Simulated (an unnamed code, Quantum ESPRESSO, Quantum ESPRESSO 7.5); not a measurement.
# honeycomb InAs, 3 layers, AB stacking: response to a perpendicular field

How does honeycomb InAs, 3 layers, AB stacking respond to a gate-like field without added charge?

Program: Quantum ESPRESSO 7.5. Level of theory: plane-wave DFT, LDA, GBRV ultrasoft pseudopotentials (geometry and cross-check by the unnamed code with PAW datasets; geometry under PBE-D3(BJ)). Results are calculated unless marked as measured.

This is a report of a sequence of runs, with most program output left out.

## Step 1: The structure

The cell holds 6 atoms: 3 As and 3 In. Cell: a = 4.360 Å, b = 4.360 Å, c = 25.580 Å, α = 90.0°, β = 90.0°, γ = 120.0°. It derives from InAs. Vacuum lies along c.

Structure file:

```cif
data_structure
_symmetry_space_group_name_H-M 'P 1'
_symmetry_Int_Tables_number 1
_cell_length_a 4.3600
_cell_length_b 4.3600
_cell_length_c 25.5800
_cell_angle_alpha 90.000
_cell_angle_beta 90.000
_cell_angle_gamma 120.000
_cell_volume 421.12
loop_
_atom_site_label
_atom_site_type_symbol
_atom_site_fract_x
_atom_site_fract_y
_atom_site_fract_z
_atom_site_occupancy
As1 As 0.66667 0.33333 0.33229 1
In2 In 0.33333 0.66667 0.35809 1
As3 As 0.00000 0.00000 0.48710 1
In4 In 0.66667 0.33333 0.51290 1
As5 As 0.66667 0.33333 0.64191 1
In6 In 0.33333 0.66667 0.66771 1
```

This sheet is a model structure: its symmetry is held, and its stability is not tested here.

## Step 2: Geometry from the unnamed code

A relaxation in the unnamed code fixes the structure of this slab for the runs on it.

Contents of input.yaml:

```yaml
crystal:
  lattice:
    - [4.36, 0.0, 0.0]
    - [-2.18, 3.7758707605, 0.0]
    - [0.0, 0.0, 25.58]
  atoms:
    - { symbol: As, position: [0.6666666667, 0.3333333333, 0.3322908522] }
    - { symbol: In, position: [0.3333333333, 0.6666666667, 0.3580922596] }
    - { symbol: As, position: [0.0, 0.0, 0.4870992963] }
    - { symbol: In, position: [0.6666666667, 0.3333333333, 0.5129007037] }
    - { symbol: As, position: [0.6666666667, 0.3333333333, 0.6419077404] }
    - { symbol: In, position: [0.3333333333, 0.6666666667, 0.6677091478] }
kpoints:
  mp_grid: { grid: [6, 6, 1] }
hamiltonian:
  xc: pbe
  dispersion: d3bj
scf:
  occupations: { method: fermi_dirac, width: 0.05 }
  convergence: { dr2_threshold: 1.0e-08 }
efield:
  axis: 3
  dipole_correction: true
  ramp_position: 0.97
  ramp_width: 0.04
relax:
  f_tol: 0.01
  cell: { fix: [c, alpha, beta] }
output:
  write_potential: true
  write_density: true
  volumetric_format: npy
```

Launch:

```console
$ dft run input.yaml --threads 4 --pin off --max-ram 8192MiB --backend cpu --events-out ev --progress --plain --runs-dir out
```

The job ended after 27 s (4 threads of Arm Neoverse V2, shared host; peak memory 0.82 GiB).

Step by step:

| step | energy less that of the first step (eV) | largest force component (eV/Å) | pressure (GPa) | volume (Å³) |
| --- | --- | --- | --- | --- |
| 1 | 0.0000 | 0.4477 | -0.35 | 421.12 |
| 2 | -0.1261 | 0.1464 | -0.18 | 415.61 |
| 3 | -0.1723 | 0.0776 | -0.06 | 415.15 |
| 4 | -0.1881 | 0.1479 | -0.03 | 415.42 |
| 5 | -0.1955 | 0.1192 | 0.06 | 417.58 |
| 6 | -0.1979 | 0.0273 | -0.02 | 417.56 |
| 7 | -0.1981 | 0.0043 | 0.00 | 417.44 |
| 8* | -0.1977 | 0.0043 | 0.00 | 417.44 |

Relaxation steps marked * repeat the geometry before them on a plane-wave basis chosen anew for their cell, so energy and pressure can jump there.

Forces are held to the 6 operations that the run works with; a distortion that breaks them can't arise in this run.

| cell as run | before | after | change |
| --- | --- | --- | --- |
| a (Å) | 4.360 | 4.341 | -0.4 % |
| b (Å) | 4.360 | 4.341 | -0.4 % |

The atoms that moved most (Å, along periodic axes as changes of fractional coordinates times the final cell, across vacuum about the mean position):

| atom | dx | dy | dz | length |
| --- | --- | --- | --- | --- |
| In2 | 0.000 | 0.000 | 0.527 | 0.527 |
| As5 | 0.000 | 0.000 | -0.435 | 0.435 |
| As1 | 0.000 | 0.000 | 0.430 | 0.430 |
| In6 | 0.000 | 0.000 | -0.420 | 0.420 |
| As3 | 0.000 | 0.000 | -0.138 | 0.138 |
| In4 | 0.000 | 0.000 | 0.036 | 0.036 |

The relaxed structure:

```cif
data_structure
_symmetry_space_group_name_H-M 'P 1'
_symmetry_Int_Tables_number 1
_cell_length_a 4.3409
_cell_length_b 4.3409
_cell_length_c 25.5800
_cell_angle_alpha 90.000
_cell_angle_beta 90.000
_cell_angle_gamma 120.000
_cell_volume 417.44
loop_
_atom_site_label
_atom_site_type_symbol
_atom_site_fract_x
_atom_site_fract_y
_atom_site_fract_z
_atom_site_occupancy
As1 As 0.66667 0.33333 0.34909 1
In2 In 0.33333 0.66667 0.37871 1
As3 As 0.00000 0.00000 0.48171 1
In4 In 0.66667 0.33333 0.51430 1
As5 As 0.66667 0.33333 0.62492 1
In6 In 0.33333 0.66667 0.65128 1
```

This step gave:

| Quantity | Value |
| --- | --- |
| free energy | -31362.7858 eV |
| energy at zero smearing | -31362.7804 eV |
| smearing term TS | 0.01069 eV |
| Fermi energy | 0.5507 eV |
| symmetry operations | 6 |
| work function of the upper face | 3.191 eV |
| work function of the lower face | 5.445 eV |
| dipole along the normal | 0.2032 e·Å |

## Step 3: Ground state: no field

The zero-field run is the reference. tefield and dipfield are on already, so that all runs share k-points and boundary.

Level of this step: plane-wave DFT, LDA, GBRV ultrasoft pseudopotentials (Quantum ESPRESSO 7.5).

Contents of f0.in:

```
&control
  prefix = 'f0'
  outdir = './out'
  pseudo_dir = './pseudo'
  calculation = 'scf'
  tprnfor = .true.
  tefield = .true.
  dipfield = .true.
/
&system
  ibrav = 0
  nat = 6
  ntyp = 2
  ecutwfc = 40
  ecutrho = 200
  occupations = 'smearing'
  smearing = 'fd'
  degauss = 0.004
  edir = 3
  emaxpos = 0.97
  eopreg = 0.04
  eamp = 0.0
/
&electrons
  conv_thr = 1e-09
  mixing_beta = 0.4
  electron_maxstep = 120
  mixing_mode = 'plain'
/
ATOMIC_SPECIES
  As  74.9216  as_lda_v1.uspp.F.UPF
  In  114.8180  in_lda_v1.4.uspp.F.UPF
CELL_PARAMETERS angstrom
  4.34089603705424 0.00000000000000 -0.00000000000000
  -2.17044801852712 3.75932624327617 -0.00000000000000
  -0.00000000000000 -0.00000000000000 25.58000000000000
ATOMIC_POSITIONS crystal
  As  0.666666666667 0.333333333333 0.349085818733
  In  0.333333333333 0.666666666667 0.378709512773
  As  -0.000000000000 -0.000000000000 0.481706415584
  In  0.666666666667 0.333333333333 0.514302167437
  As  0.666666666667 0.333333333333 0.624919224277
  In  0.333333333333 0.666666666667 0.651276861196
K_POINTS automatic
  6 6 1 0 0 0
```

Launch:

```console
$ OMP_NUM_THREADS=1 mpirun -n 4 pw.x -nk 2 -in f0.in > f0.out
```

This step gave:

```
free energy                          : -7056.7453 eV
energy at zero smearing              : -7056.7388 eV
Fermi energy                         : -0.2525 eV
dipole along the normal              : 0.1878 e·Å
valence top, on the run's zero       : -0.3171 eV
conduction bottom, on the run's zero : -0.3171 eV
gap by band count                    : 1.69e-7 eV
```

By band count these two levels touch or overlap: there is no gap, and they are no band edges.

The run needed 20 iterations to bring the estimated error under 1e-09 Ry; the largest force on any atom, held or free, is 0.24 eV/Å.

## Step 4: Potential by pp.x

plot_num = 11 writes the bare and Hartree potential. It leaves out exchange and correlation, which fade slowly, so it flattens close to the surface.

Contents of f0.pot.in:

```
&inputpp
  prefix = 'f0'
  outdir = './out'
  filplot = 'f0.pot.dat'
  plot_num = 11
/
```

Launch:

```console
$ OMP_NUM_THREADS=1 mpirun -n 4 pp.x -in f0.pot.in > f0.pot.out
```

Numbers from this step:

* work function of the upper face: 3.570 eV
* slope of the potential above: 1.82e-4 eV/Å
* upper vacuum line continued to the top atoms, over the Fermi level: 3.569 eV
* work function of the lower face: 5.653 eV
* slope of the potential below: -1.72e-5 eV/Å
* lower vacuum line continued to the bottom atoms, over the Fermi level: 5.653 eV

The vacuum is flat to 0.2 meV/Å, so its level is well defined. Inside the slab the curve depends on the local part of the pseudopotentials; only the vacuum level has a meaning of its own.

## Step 5: Band structure: no field

A bands run reads the converged density and follows the path given under K_POINTS.

f0.bands.in, as its differences from the input of step 3:

```diff
@@ -1,7 +1,6 @@
 &control
-  prefix = 'f0'
+  prefix = 'f0.bands'
   outdir = './out'
   pseudo_dir = './pseudo'
-  calculation = 'scf'
-  tprnfor = .true.
+  calculation = 'bands'
   tefield = .true.
@@ -22,8 +21,9 @@
   eamp = 0.0
+  nbnd = 33
 /
 &electrons
-  conv_thr = 1e-09
+  conv_thr = 1e-07
   mixing_beta = 0.4
   electron_maxstep = 120
-  mixing_mode = 'plain'
+  mixing_mode = 'local-TF'
 /
@@ -43,3 +43,7 @@
   In  0.333333333333 0.666666666667 0.651276861196
-K_POINTS automatic
-  6 6 1 0 0 0
+K_POINTS crystal_b
+4
+  0.0000000000 0.0000000000 0.0000000000 14
+  0.5000000000 0.0000000000 0.0000000000 14
+  0.3333333333 0.3333333333 0.0000000000 14
+  0.0000000000 0.0000000000 0.0000000000 1
```

Launch:

```console
$ cp -r out/f0.save out/f0.bands.save
$ cp out/f0.xml out/f0.bands.xml
$ OMP_NUM_THREADS=1 mpirun -n 4 pw.x -nk 4 -in f0.bands.in > f0.bands.out
```

Numbers from this step:

```
valence top, on the run's zero       : -0.3170 eV
conduction bottom, on the run's zero : -0.3170 eV
gap by band count                    : 9.77e-8 eV
```

Band numbers count within the set of bands kept for display. The electronic bands at the labelled points (eV, zero at the Fermi level; # counts the bands kept):

| point | #6 | #7 | #8 | #9 | #10 | #11 | #12 | #13 |
| --- | --- | --- | --- | --- | --- | --- | --- | --- |
| Γ | -0.36 | -0.36 | -0.15 | -0.06 | -0.06 | 0.70 | 0.91 | 1.68 |
| halfway | -1.73 | -1.18 | -0.60 | -0.33 | 0.58 | 1.43 | 1.86 | 2.33 |
| M | -1.72 | -1.37 | -1.07 | -0.52 | 0.20 | 0.89 | 1.16 | 2.31 |
| halfway | -2.34 | -2.05 | -0.85 | -0.35 | 0.39 | 1.36 | 2.24 | 2.86 |
| K | -2.78 | -2.26 | -0.59 | -0.22 | 0.24 | 1.51 | 2.54 | 3.49 |
| halfway | -1.72 | -1.60 | -1.15 | -0.13 | 0.63 | 2.23 | 2.43 | 2.73 |
| Γ | -0.36 | -0.36 | -0.15 | -0.06 | -0.06 | 0.70 | 0.91 | 1.68 |

By band count these two levels touch or overlap: there is no gap, and they are no band edges.

## Step 6: Ground state: field 0.1 V/Å

eamp is the field in Hartree atomic units (1 a.u. = 51.42 V/Å). With dipfield on, it is the field in the vacuum beside an isolated sheet. The run starts from the density of the one before.

f1.in, as its differences from the input of step 3:

```diff
@@ -1,3 +1,3 @@
 &control
-  prefix = 'f0'
+  prefix = 'f1'
   outdir = './out'
@@ -21,3 +21,3 @@
   eopreg = 0.04
-  eamp = 0.0
+  eamp = 0.00194469
 /
@@ -28,2 +28,3 @@
   mixing_mode = 'plain'
+  startingpot = 'file'
 /
```

Launch:

```console
$ cp -r out/f0.save out/f1.save
$ OMP_NUM_THREADS=1 mpirun -n 4 pw.x -nk 2 -in f1.in > f1.out
```

This step gave:

* free energy: -7056.7688 eV
* energy at zero smearing: -7056.7626 eV
* Fermi energy: -0.2316 eV
* dipole along the normal: 0.2824 e·Å
* valence top, on the run's zero: -0.2990 eV
* conduction bottom, on the run's zero: -0.2990 eV
* gap by band count: 3.71e-7 eV

By band count these two levels touch or overlap: there is no gap, and they are no band edges.

The dipole goes from 0.1878 to 0.2824 e Å, 0.9458 e Å per V/Å.

## Step 7: Potential by pp.x

Contents of f1.pot.in:

```
&inputpp
  prefix = 'f1'
  outdir = './out'
  filplot = 'f1.pot.dat'
  plot_num = 11
/
```

Launch:

```console
$ OMP_NUM_THREADS=1 mpirun -n 4 pp.x -in f1.pot.in > f1.pot.out
```

Numbers from this step:

```
slope of the potential above                                          : 0.1001 eV/Å
upper vacuum line continued to the top atoms, over the Fermi level    : 3.420 eV
slope of the potential below                                          : 0.09998 eV/Å
lower vacuum line continued to the bottom atoms, over the Fermi level : 5.779 eV
```

The slope in the vacuum is 0.100 eV/Å for an applied 0.10 V/Å, as it should be.

## Step 8: Ground state: field 0.2 V/Å

f2.in, as its differences from the input of step 6:

```diff
@@ -1,3 +1,3 @@
 &control
-  prefix = 'f1'
+  prefix = 'f2'
   outdir = './out'
@@ -21,3 +21,3 @@
   eopreg = 0.04
-  eamp = 0.00194469
+  eamp = 0.00388938
 /
```

Launch:

```console
$ cp -r out/f0.save out/f2.save
$ OMP_NUM_THREADS=1 mpirun -n 4 pw.x -nk 2 -in f2.in > f2.out
```

This step gave:

```
free energy                          : -7056.8018 eV
energy at zero smearing              : -7056.7957 eV
Fermi energy                         : -0.2127 eV
dipole along the normal              : 0.3769 e·Å
valence top, on the run's zero       : -0.2830 eV
conduction bottom, on the run's zero : -0.2830 eV
gap by band count                    : 3.07e-6 eV
```

By band count these two levels touch or overlap: there is no gap, and they are no band edges.

The dipole goes from 0.1878 to 0.3769 e Å, 0.9454 e Å per V/Å.

## Step 9: Electrostatic potential

Contents of f2.pot.in:

```
&inputpp
  prefix = 'f2'
  outdir = './out'
  filplot = 'f2.pot.dat'
  plot_num = 11
/
```

Launch:

```console
$ OMP_NUM_THREADS=1 mpirun -n 4 pp.x -in f2.pot.in > f2.pot.out
```

Numbers from this step:

```
slope of the potential above                                          : 0.2001 eV/Å
upper vacuum line continued to the top atoms, over the Fermi level    : 3.274 eV
slope of the potential below                                          : 0.2000 eV/Å
lower vacuum line continued to the bottom atoms, over the Fermi level : 5.908 eV
```

The slope in the vacuum is 0.200 eV/Å for an applied 0.20 V/Å, as it should be.

## Step 10: Bands along a path: field 0.2 V/Å

f2.bands.in, as its differences from the input of step 5:

```diff
@@ -1,3 +1,3 @@
 &control
-  prefix = 'f0.bands'
+  prefix = 'f2.bands'
   outdir = './out'
@@ -20,3 +20,3 @@
   eopreg = 0.04
-  eamp = 0.0
+  eamp = 0.00388938
   nbnd = 33
```

Launch:

```console
$ cp -r out/f2.save out/f2.bands.save
$ cp out/f2.xml out/f2.bands.xml
$ OMP_NUM_THREADS=1 mpirun -n 4 pw.x -nk 4 -in f2.bands.in > f2.bands.out
```

This step gave:

| Property | Result |
| --- | --- |
| gap by band count | 1.63e-6 eV |

Band numbers count within the set of bands kept for display. Electronic bands along the path, in eV, zero at the Fermi level; # counts the bands kept:

| point | #6 | #7 | #8 | #9 | #10 | #11 | #12 | #13 |
| --- | --- | --- | --- | --- | --- | --- | --- | --- |
| Γ | -0.34 | -0.34 | -0.14 | -0.07 | -0.07 | 0.68 | 0.91 | 1.79 |
| halfway | -1.73 | -1.17 | -0.60 | -0.33 | 0.61 | 1.45 | 1.88 | 2.33 |
| M | -1.72 | -1.36 | -1.07 | -0.52 | 0.22 | 0.89 | 1.19 | 2.31 |
| halfway | -2.32 | -2.05 | -0.84 | -0.37 | 0.43 | 1.36 | 2.27 | 2.88 |
| K | -2.79 | -2.24 | -0.57 | -0.24 | 0.28 | 1.51 | 2.57 | 3.55 |
| halfway | -1.71 | -1.59 | -1.16 | -0.13 | 0.67 | 2.23 | 2.45 | 2.75 |
| Γ | -0.34 | -0.34 | -0.14 | -0.07 | -0.07 | 0.68 | 0.91 | 1.79 |

By band count these two levels touch or overlap: there is no gap, and they are no band edges.

Upper empty bands that drop with the field can be states of the vacuum, held by the sawtooth; they depend on the cell's width.

## Step 11: SCF with pw.x: field -0.2 V/Å

f3.in, as its differences from the input of step 8:

```diff
@@ -1,3 +1,3 @@
 &control
-  prefix = 'f2'
+  prefix = 'f3'
   outdir = './out'
@@ -21,3 +21,3 @@
   eopreg = 0.04
-  eamp = 0.00388938
+  eamp = -0.00388938
 /
```

Launch:

```console
$ cp -r out/f0.save out/f3.save
$ OMP_NUM_THREADS=1 mpirun -n 4 pw.x -nk 2 -in f3.in > f3.out
```

This step gave:

```
free energy                          : -7056.7267 eV
energy at zero smearing              : -7056.7197 eV
Fermi energy                         : -0.3008 eV
dipole along the normal              : -0.002519 e·Å
valence top, on the run's zero       : -0.3601 eV
conduction bottom, on the run's zero : -0.3601 eV
gap by band count                    : 1.23e-7 eV
```

By band count these two levels touch or overlap: there is no gap, and they are no band edges.

The dipole goes from 0.1878 to -0.0025 e Å, 0.9518 e Å per V/Å.

## Step 12: Electrostatic potential

Contents of f3.pot.in:

```
&inputpp
  prefix = 'f3'
  outdir = './out'
  filplot = 'f3.pot.dat'
  plot_num = 11
/
```

Launch:

```console
$ OMP_NUM_THREADS=1 mpirun -n 4 pp.x -in f3.pot.in > f3.pot.out
```

Numbers from this step:

* slope of the potential above: -0.1997 eV/Å
* upper vacuum line continued to the top atoms, over the Fermi level: 3.885 eV
* slope of the potential below: -0.2000 eV/Å
* lower vacuum line continued to the bottom atoms, over the Fermi level: 5.405 eV

The slope in the vacuum is -0.200 eV/Å for an applied -0.20 V/Å, as it should be.

Each curve counts from the Fermi level of its own run.

The potential energy (potential at 0 V/Å) oscillates, so the rows of the table below give means over windows of 1 Å about each position, cut where the curve ends. Its maxima inside the range that stand out by 2 % of the span (Å: eV): 8.9: 15.8, 11.0: 3.26, 12.3: 16.3, 14.6: 3.10, 15.9: 13.7. Its minima: 8.3: 1.31, 9.7: -9.52, 11.6: 0.942, 13.1: -9.64, 15.3: -0.191, 16.7: -10.7.

The runs together. Potential energy against z; means over each step:

| z (Å) | potential at 0 V/Å (eV) | potential at 0.1 V/Å (eV) | potential at 0.2 V/Å (eV) | potential at -0.2 V/Å (eV) |
| --- | --- | --- | --- | --- |
| 0 | 5.52 | 4.87 | 4.24 | 6.80 |
| 1 | 5.65 | 4.99 | 4.32 | 6.99 |
| 2 | 5.65 | 5.09 | 4.52 | 6.79 |
| 3 | 5.65 | 5.19 | 4.72 | 6.59 |
| 4 | 5.65 | 5.29 | 4.92 | 6.39 |
| 5 | 5.65 | 5.39 | 5.12 | 6.19 |
| 6 | 5.64 | 5.47 | 5.30 | 5.98 |
| 7 | 5.42 | 5.34 | 5.26 | 5.57 |
| 8 | 3.41 | 3.39 | 3.38 | 3.45 |
| 9 | 8.05 | 8.05 | 8.05 | 8.06 |
| 10 | -5.46 | -5.46 | -5.46 | -5.46 |
| 11 | 2.53 | 2.54 | 2.54 | 2.53 |
| 12 | 8.84 | 8.84 | 8.85 | 8.82 |
| 13 | -4.45 | -4.44 | -4.43 | -4.46 |
| 14 | -0.241 | -0.235 | -0.228 | -0.251 |
| 15 | 1.87 | 1.87 | 1.88 | 1.86 |
| 16 | 6.76 | 6.76 | 6.77 | 6.75 |
| 17 | -6.58 | -6.57 | -6.57 | -6.59 |
| 18 | 2.17 | 2.19 | 2.22 | 2.13 |
| 19 | 3.45 | 3.54 | 3.64 | 3.28 |
| 20 | 3.56 | 3.75 | 3.93 | 3.20 |
| 21 | 3.57 | 3.85 | 4.14 | 3.02 |
| 22 | 3.57 | 3.95 | 4.34 | 2.82 |
| 23 | 3.57 | 4.05 | 4.54 | 2.62 |
| 24 | 3.57 | 4.15 | 4.74 | 2.42 |
| 25 | 4.02 | 4.38 | 4.74 | 3.33 |

## Step 13: Band structure: field -0.2 V/Å

f3.bands.in, as its differences from the input of step 10:

```diff
@@ -1,3 +1,3 @@
 &control
-  prefix = 'f2.bands'
+  prefix = 'f3.bands'
   outdir = './out'
@@ -20,3 +20,3 @@
   eopreg = 0.04
-  eamp = 0.00388938
+  eamp = -0.00388938
   nbnd = 33
```

Launch:

```console
$ cp -r out/f3.save out/f3.bands.save
$ cp out/f3.xml out/f3.bands.xml
$ OMP_NUM_THREADS=1 mpirun -n 4 pw.x -nk 4 -in f3.bands.in > f3.bands.out
```

Numbers from this step:

```
valence top, on the run's zero       : -0.3603 eV
conduction bottom, on the run's zero : -0.3603 eV
gap by band count                    : 2.82e-8 eV
```

Band numbers count within the set of bands kept for display. Electronic bands along the path, in eV, zero at the Fermi level; # counts the bands kept:

| point | #6 | #7 | #8 | #9 | #10 | #11 | #12 | #13 |
| --- | --- | --- | --- | --- | --- | --- | --- | --- |
| Γ | -0.37 | -0.37 | -0.16 | -0.06 | -0.06 | 0.73 | 0.90 | 1.55 |
| halfway | -1.74 | -1.18 | -0.60 | -0.33 | 0.55 | 1.41 | 1.83 | 2.33 |
| M | -1.73 | -1.39 | -1.07 | -0.51 | 0.18 | 0.89 | 1.14 | 2.31 |
| halfway | -2.35 | -2.05 | -0.86 | -0.34 | 0.36 | 1.37 | 2.22 | 2.84 |
| K | -2.78 | -2.27 | -0.60 | -0.21 | 0.21 | 1.52 | 2.52 | 3.44 |
| halfway | -1.73 | -1.60 | -1.15 | -0.13 | 0.59 | 2.23 | 2.41 | 2.72 |
| Γ | -0.37 | -0.37 | -0.16 | -0.06 | -0.06 | 0.73 | 0.90 | 1.55 |

By band count these two levels touch or overlap: there is no gap, and they are no band edges.

Upper empty bands that drop with the field can be states of the vacuum, held by the sawtooth; they depend on the cell's width.

(Part 1 of 2 ends here.)

[Logs are printed without paths, hosts, clocks, repeated set-up lines and the standing remarks that a program may print on its own settings, such as how far it seeks lower states.]

[Hosts, paths, dates, database ids (printed as entryN), source tags and the programs' standing remarks are cut or masked in the printed files.]

[Maps of the electrostatic potential energy from the unnamed code leave out the sawtooth potential of an applied field or a dipole correction, so their vacuum need not be flat; planar profiles and work functions include it.]
